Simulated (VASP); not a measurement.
# CsI (Fm-3m) in VASP: further runs

The runs below take CsI through single point, with PBE, r2SCAN.

Program: VASP 6.6.1. These are calculated values, not measurements. Logs are shortened: lines on timing, memory, paths and dates and some standing lists are left out, and cuts for length are marked.

## Step 1: Starting point

It takes space group Fm-3m (No. 225, cubic). Conventional cell: a = 7.786 Å, b = 7.786 Å, c = 7.786 Å, α = 90.00°, β = 90.00°, γ = 90.00°. Cs (site symmetry m-3m) has 6 I at 3.89 Å as nearest neighbours. I (site symmetry m-3m) is surrounded by 6 Cs at 3.89 Å.

The cell was built by a generator and needn't be a form met in nature.

## Step 2: Single point, PBE

INCAR

```
PREC = Accurate
ENCUT = 520
EDIFF = 1E-7
ISMEAR = 0
SIGMA = 0.01
LREAL = False
LASPH = True
NELM = 100
ALGO = Normal
ISIF = 2
LWAVE = False
LCHARG = False
GGA = PE
NBANDS = 15
```

KPOINTS

```
regular mesh
0
Gamma
  3 3 3
```

POSCAR

```
CsI
1.0
    0.0000000000      3.8932108015      3.8932108015
    3.8932108015      0.0000000000      3.8932108015
    3.8932108015      3.8932108015      0.0000000000
Cs I
1 1
Direct
    0.0000000000      0.0000000000      0.0000000000
    0.5000000000      0.5000000000      0.5000000000
```

Potentials or basis: VASP PAW PBE potentials, release 64 (Cs_sv, I).

Launch:

```
$ cat potpaw_PBE.64/Cs_sv/POTCAR potpaw_PBE.64/I/POTCAR > POTCAR
$ mpirun -np 1 vasp_std > vasp.out
```

OUTCAR:

```text
PREC = Accurate
   ENCUT = 520
   EDIFF = 1E-7
   ISMEAR = 0
   LREAL = False
   LASPH = True
   NELM = 100
   ISIF = 2
   GGA = PE

 ion  position               nearest neighbor table
   1  0.000  0.000  0.000-
   2  0.500  0.500  0.500-

  LATTYP: Found a face centered cubic cell.
 ALAT       =     7.7864216030

  Lattice vectors:

 A1 = (   0.0000000000,   3.8932108015,   3.8932108015)
 A2 = (   3.8932108015,   0.0000000000,   3.8932108015)
 A3 = (   3.8932108015,   3.8932108015,   0.0000000000)

Analysis of symmetry for initial positions (statically):
=====================================================================
 Subroutine PRICEL returns:
 Original cell was already a primitive cell.

 Routine SETGRP: Setting up the symmetry group for a
 face centered cubic supercell.

 Subroutine GETGRP returns: Found 48 space group operations
 (whereof 48 operations were pure point group operations)
 out of a pool of 48 trial point group operations.

The static configuration has the point symmetry O_h .

Analysis of symmetry for dynamics (positions and initial velocities):
=====================================================================
 Subroutine PRICEL returns:
 Original cell was already a primitive cell.

 Routine SETGRP: Setting up the symmetry group for a
 face centered cubic supercell.

 Subroutine GETGRP returns: Found 48 space group operations
 (whereof 48 operations were pure point group operations)
 out of a pool of 48 trial point group operations.

The dynamic configuration has the point symmetry O_h .

 Subroutine INISYM returns: Found 48 space group operations
 (whereof 48 operations are pure point group operations),
 and found     1 'primitive' translations

----------------------------------------------------------------------------------------

                                     Primitive cell

  volume of cell :     118.0195

  direct lattice vectors                    reciprocal lattice vectors
     0.000000000  3.893210801  3.893210801    -0.128428699  0.128428699  0.128428699
     3.893210801  0.000000000  3.893210801     0.128428699 -0.128428699  0.128428699
     3.893210801  3.893210801  0.000000000     0.128428699  0.128428699 -0.128428699

  length of vectors
     5.505831517  5.505831517  5.505831517     0.222445033  0.222445033  0.222445033

  position of ions in fractional coordinates (direct lattice)
[... 67 lines left out ...]
   TEBEG  =    0.0;   TEEND  =   0.0 temperature during run
   PSTRESS=    0.0 pullay stress
   NELECT =      16.0000    total number of electrons
   NUPDOWN=      -1.0000    fix difference up-down
   EMIN   =  10.00;   EMAX   =-10.00  energy-range for DOS
   EFERMI =   0.00;   METHOD = LEGACY
   ISMEAR =     0;   SIGMA  =   0.01  broadening in eV -4-tet -1-fermi 0-gaus
   EFERMI_NEDOS =   21; number of points for ismear=-14 and -15
   IALGO  =     38    algorithm
   IMIX   =      4    mixing-type and parameters
     AMIX     =   0.40;   BMIX     =  1.00
     AMIX_MAG =   1.60;   BMIX_MAG =  1.00
  volume/ion in A,a.u.               =      59.01       398.22
  Fermi-wavevector in a.u.,A,eV,Ry     =   0.841002  1.589263  9.623183  0.707284
  Thomas-Fermi vector in A             =   1.955475
   LORBIT       =      0    0 simple, 1 ext, 2 COOP (PROOUT), +10 PAW based schemes
   GGA     = PE    functional components
   LHFCALC =     F    Hartree Fock is set to
   AEXX    =    0.0000 exact exchange contribution
   IVDW    =     0    specifies the selected vdW correction
   LEPSILON=     F    determine dielectric tensor
   LRPA    =     F    only Hartree local field effects (RPA)
 non-spin polarized calculation
 Gauss-broadening in eV      SIGMA  =   0.01
  energy-cutoff  :      520.00
  volume of cell :      118.02
 maximum number of plane-waves:      3198
 NGX is ok and might be reduce to    42
   NGX = 21   NGY = 21   NGZ = 21

 number of electron      15.9999997 magnetization

 Free energy of the ion-electron system (eV)
  ---------------------------------------------------
  ext. energy  EPLUGINS =         0.00000000
  ---------------------------------------------------
  free energy    TOTEN  =        -5.50264261 eV

  energy without entropy =       -5.50264261  energy(sigma->0) =       -5.50264261

 E-fermi :  -0.6301     XC(G=0):  -6.7591

 val. band max:       -0.7106378283   @ k =   0.0000   0.0000   0.0000
 cond. band min:       3.2022959272   @ k =   0.0000   0.0000   0.0000
 fundamental gap:      3.9129337555
 Fermi energy:        -0.6301482750

 k-point     1 :       0.0000    0.0000    0.0000
  band No.  band energies     occupation
      1     -20.6575      2.00000
      2     -10.9052      2.00000
      3      -7.4555      2.00000
      4      -7.4555      2.00000
      5      -7.4555      2.00000
      6      -0.7106      2.00000
      7      -0.7106      2.00000
      8      -0.7106      2.00000
      9       3.2023      0.00000
     10       4.9534      0.00000
     11       4.9534      0.00000
     12       4.9534      0.00000
     13       5.5074      0.00000
     14       5.5074      0.00000
[... 41 lines left out ...]
      2     -10.9086      2.00000
      3      -7.5721      2.00000
      4      -7.4834      2.00000
      5      -7.4602      2.00000
      6      -1.2194      2.00000
      7      -0.9863      2.00000
      8      -0.9466      2.00000
      9       4.7906      0.00000
     10       5.6310      0.00000
     11       6.0455      0.00000
     12       6.5910      0.00000
     13       6.6764      0.00000
     14       7.4564      0.00000
     15       8.6115      0.00000

------------------------ aborting loop because EDIFF is reached ----------------------------------------

  FORCE on cell =-STRESS in cart. coord.  units (eV):
  Direction    XX          YY          ZZ          XY          YZ          ZX
  --------------------------------------------------------------------------------------
  -------------------------------------------------------------------------------------
  Total        0.1974561      0.1974561      0.1974561      0.0000000     -0.0000000      0.0000000
  in kB        2.6805720      2.6805720      2.6805720      0.0000000     -0.0000000      0.0000000
  external PRESSURE =       2.6805720 kB  Pullay stress =       0.0000000 kB

 VOLUME and BASIS-vectors are now :
 -----------------------------------------------------------------------------
  energy-cutoff  :      520.00
  volume of cell :      118.02
      direct lattice vectors                 reciprocal lattice vectors
     0.000000000  3.893210801  3.893210801    -0.128428699  0.128428699  0.128428699
     3.893210801  0.000000000  3.893210801     0.128428699 -0.128428699  0.128428699
     3.893210801  3.893210801  0.000000000     0.128428699  0.128428699 -0.128428699

 POSITION                                       TOTAL-FORCE (eV/Angst)
 -----------------------------------------------------------------------------------
      0.00000      0.00000      0.00000        -0.000000      0.000000     -0.000000
      3.89321      3.89321      3.89321         0.000000     -0.000000      0.000000
 -----------------------------------------------------------------------------------
    total drift:                               -0.000000     -0.000000     -0.000000

  FREE ENERGIE OF THE ION-ELECTRON SYSTEM (eV)
  ---------------------------------------------------
  free  energy   TOTEN  =        -5.5026426082 eV

  energy  without entropy=       -5.5026426082  energy(sigma->0) =       -5.50264261
```

OSZICAR:

```text
N       E                     dE             d eps       ncg     rms          rms(c)
DAV:   1     0.864346073361E+02    0.86435E+02   -0.54932E+03   120   0.822E+02
DAV:   2     0.239564940615E+01   -0.84039E+02   -0.77167E+02   163   0.143E+02
DAV:   3    -0.553080654356E+01   -0.79265E+01   -0.79092E+01   148   0.469E+01
DAV:   4    -0.564135621942E+01   -0.11055E+00   -0.11054E+00   149   0.680E+00
DAV:   5    -0.564260960375E+01   -0.12534E-02   -0.12534E-02   156   0.654E-01    0.160E+00
DAV:   6    -0.550168000748E+01    0.14093E+00   -0.15417E-01   148   0.158E+00    0.118E+00
DAV:   7    -0.548883439858E+01    0.12846E-01   -0.12835E-01   148   0.145E+00    0.686E-01
DAV:   8    -0.550149527054E+01   -0.12661E-01   -0.13782E-02   120   0.612E-01    0.805E-02
DAV:   9    -0.550233669530E+01   -0.84142E-03   -0.12796E-03   141   0.173E-01    0.689E-02
DAV:  10    -0.550263238034E+01   -0.29569E-03   -0.34112E-04   120   0.996E-02    0.433E-02
DAV:  11    -0.550263453531E+01   -0.21550E-05   -0.44017E-05   148   0.301E-02    0.464E-03
DAV:  12    -0.550264258034E+01   -0.80450E-05   -0.12267E-05   127   0.209E-02    0.637E-03
DAV:  13    -0.550264260823E+01   -0.27896E-07   -0.36035E-07   155   0.297E-03
   1 F= -.55026426E+01 E0= -.55026426E+01  d E =-.458248E-31
```

stdout:

```text
POSCAR found type information on POSCAR CsI
 POSCAR found :  2 types and       2 ions
 scaLAPACK will be used
 LDA part: xc-table for (Slater+PW92), standard interpolation
 POSCAR, INCAR and KPOINTS ok, starting setup
 FFT: planning ... GRIDC
 FFT: planning ... GRID_SOFT
 FFT: planning ... GRID
 WAVECAR not read
 entering main loop
```

It took 19 s on 1 thread of Intel Xeon Platinum 8488C (Sapphire Rapids), shared host; peak memory 0.24 GiB.

Results:

```yaml
Free_energy: -5.5026 eV
Pressure: 0.3 GPa
Band_gap_on_the_k_mesh: 3.91 eV, direct
```

Levels at points of the mesh, in eV from the valence-band top:
```csv
k point,band 5,band 6,band 7,band 8,band 9,band 10,band 11,band 12
"(0.00, 0.00, 0.00)",-6.74,0.00,0.00,0.00,3.91,5.66,5.66,5.66
```

Caveat: the k mesh is coarse (spacing up to 0.47 Å⁻¹), so the values aren't converged; spin-orbit coupling is left out, which moves the levels of the heavy elements.

## Step 3: Single point, r2SCAN

POSCAR is that of step 2.

INCAR.step1

```
ALGO = Normal
EDIFF = 1E-4
ENCUT = 520
GGA = PE
ISMEAR = 0
LASPH = T
LCHARG = F
LREAL = F
LWAVE = T
NBANDS = 15
NELM = 100
PREC = Accurate
SIGMA = 0.01
```

INCAR.step2

```
ALGO = Normal
EDIFF = 1E-6
ENCUT = 520
ISIF = 2
ISMEAR = 0
ISTART = 1
LASPH = T
LCHARG = T
LELF = T
LMIXTAU = T
LREAL = F
LVHAR = T
LWAVE = F
METAGGA = R2SCAN
NBANDS = 15
NELM = 100
PREC = Accurate
SIGMA = 0.01
```

KPOINTS

```
k-points
0
Gamma
  4 4 4
```

Potentials or basis: VASP PAW PBE potentials, release 64 (Cs_sv, I).

Launch:

```
$ cat potpaw_PBE.64/Cs_sv/POTCAR potpaw_PBE.64/I/POTCAR > POTCAR
$ cp INCAR.step1 INCAR
$ mpirun -np 1 vasp_std > vasp.out
$ cp INCAR.step2 INCAR
$ mpirun -np 1 vasp_std > vasp.out
```

OUTCAR:

```text
EDIFF = 1E-6
   ENCUT = 520
   ISIF = 2
   ISMEAR = 0
   ISTART = 1
   LASPH = T
   LREAL = F
   METAGGA = R2SCAN
   NELM = 100
   PREC = Accurate

 ion  position               nearest neighbor table
   1  0.000  0.000  0.000-
   2  0.500  0.500  0.500-

  LATTYP: Found a face centered cubic cell.
 ALAT       =     7.7864216030

  Lattice vectors:

 A1 = (   0.0000000000,   3.8932108015,   3.8932108015)
 A2 = (   3.8932108015,   0.0000000000,   3.8932108015)
 A3 = (   3.8932108015,   3.8932108015,   0.0000000000)

Analysis of symmetry for initial positions (statically):
=====================================================================
 Subroutine PRICEL returns:
 Original cell was already a primitive cell.

 Routine SETGRP: Setting up the symmetry group for a
 face centered cubic supercell.

 Subroutine GETGRP returns: Found 48 space group operations
 (whereof 48 operations were pure point group operations)
 out of a pool of 48 trial point group operations.

The static configuration has the point symmetry O_h .
[... 155 lines left out ...]
      1     -21.5136      2.00000
      2     -11.5350      2.00000
      3      -7.9389      2.00000
      4      -7.9389      2.00000
      5      -7.9389      2.00000
      6      -1.0411      2.00000
      7      -1.0411      2.00000
      8      -1.0411      2.00000
      9       3.4206      0.00000
     10       5.1202      0.00000
     11       5.1202      0.00000
     12       5.1202      0.00000
     13       5.8271      0.00000
     14       5.8271      0.00000
[... 113 lines left out ...]
      2     -11.5256      2.00000
      3      -8.0550      2.00000
      4      -8.0549      2.00000
      5      -7.9155      2.00000
      6      -1.4587      2.00000
      7      -1.2664      2.00000
      8      -1.2664      2.00000
      9       5.0862      0.00000
     10       5.0862      0.00000
     11       6.4239      0.00000
     12       6.4945      0.00000
     13       7.9597      0.00000
     14       8.4287      0.00000
     15       8.6716      0.00000

------------------------ aborting loop because EDIFF is reached ----------------------------------------

  FORCE on cell =-STRESS in cart. coord.  units (eV):
  Direction    XX          YY          ZZ          XY          YZ          ZX
  --------------------------------------------------------------------------------------
  -------------------------------------------------------------------------------------
  Total        0.0194092      0.0194092      0.0194092     -0.0000000     -0.0000000      0.0000000
  in kB        0.2634902      0.2634902      0.2634902     -0.0000000     -0.0000000      0.0000000
  external PRESSURE =       0.2634902 kB  Pullay stress =       0.0000000 kB

 VOLUME and BASIS-vectors are now :
 -----------------------------------------------------------------------------
  energy-cutoff  :      520.00
  volume of cell :      118.02
      direct lattice vectors                 reciprocal lattice vectors
     0.000000000  3.893210801  3.893210801    -0.128428699  0.128428699  0.128428699
     3.893210801  0.000000000  3.893210801     0.128428699 -0.128428699  0.128428699
     3.893210801  3.893210801  0.000000000     0.128428699  0.128428699 -0.128428699

 POSITION                                       TOTAL-FORCE (eV/Angst)
 -----------------------------------------------------------------------------------
      0.00000      0.00000      0.00000        -0.000000      0.000000      0.000000
      3.89321      3.89321      3.89321         0.000000     -0.000000     -0.000000
 -----------------------------------------------------------------------------------
    total drift:                               -0.000000     -0.000000     -0.000000

  FREE ENERGIE OF THE ION-ELECTRON SYSTEM (eV)
  ---------------------------------------------------
  free  energy   TOTEN  =       -53.1171559588 eV

  energy  without entropy=      -53.1171559588  energy(sigma->0) =      -53.11715596
```

It took 2 min on 1 thread of Intel Xeon Platinum 8488C (Sapphire Rapids), shared host; peak memory 0.28 GiB.

What came out:

```
Free energy            : -53.1172 eV
Pressure               : 0.0 GPa
Band gap on the k mesh : 4.46 eV, direct
```

Caveat: the PAW data sets were made with another functional, which shifts forces and pressure a little; spin-orbit coupling is left out, which moves the levels of the heavy elements.
